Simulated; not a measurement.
Computed with an electronic-structure code, DFT PBE, scalar-relativistic, plane waves, PAW. Settings: cutoff 420 eV, Γ-centred meshes spaced at most about 0.3 Å⁻¹, and about 0.25 Å⁻¹ or finer for metals (2π included), Gaussian smearing. Cells run with spin keep no moment; the others have no spin polarisation.

All energies are static (0 K, no zero-point motion).

Task: Which of these relaxed structures of NbGaNiP₃ is the lowest in energy?
A.

```xyz
6
Lattice="2.5917 -4.5947 0.0000 2.5917 4.5947 0.0000 0.0000 0.0000 4.8830" Properties=species:S:1:pos:R:3 pbc="T T T"
Nb    2.5917    0.0000    2.4415
Ga    0.0000    0.0000    0.0000
Ni    0.0000    0.0000    2.4415
P     2.5917   -2.4870    2.4415
P     2.5917    2.4870    2.4415
P     2.5917    0.0000    0.0000
```

B.

```xyz
6
Lattice="5.5039 0.0000 0.0000 -2.7520 4.7666 0.0000 0.0000 0.0000 3.6814" Properties=species:S:1:pos:R:3 pbc="T T T"
Nb    0.0000    0.0000    0.0000
Ga    0.0000    3.1777    0.0000
Ni    2.7520    1.5889    0.0000
P     2.7520    2.9531    1.8407
P     1.5705    0.9067    1.8407
P     3.9334    0.9067    1.8407
```

Result: B. The other, A, lies 179 meV/atom higher. Forms: B P-6m2; A Cmmm. Counting P atoms around Ga, Nb and Ni (those within 1.25 times the shortest such distance or 1.15 times the sum of covalent radii; a plus sign parts nearer from farther groups; the shortest distance is added where it is long for a bond): B has Nb 6, Ga 12 from 3.3 Å, Ni 6; A has Nb 4, Ga 2+4, Ni 2. B holds P–P units of three or more atoms (shortest 2.36 Å); in A the shortest P–P distance is 2.62 Å, near bonding range too. Both come from invented guesses.

A magnetic state wasn't ruled out in cells without spin, among them P-6m2. Cells relaxed within their symmetry can be saddle points. Some structure types and database cells were kept out of the candidates from the start, so a known form may be missing.
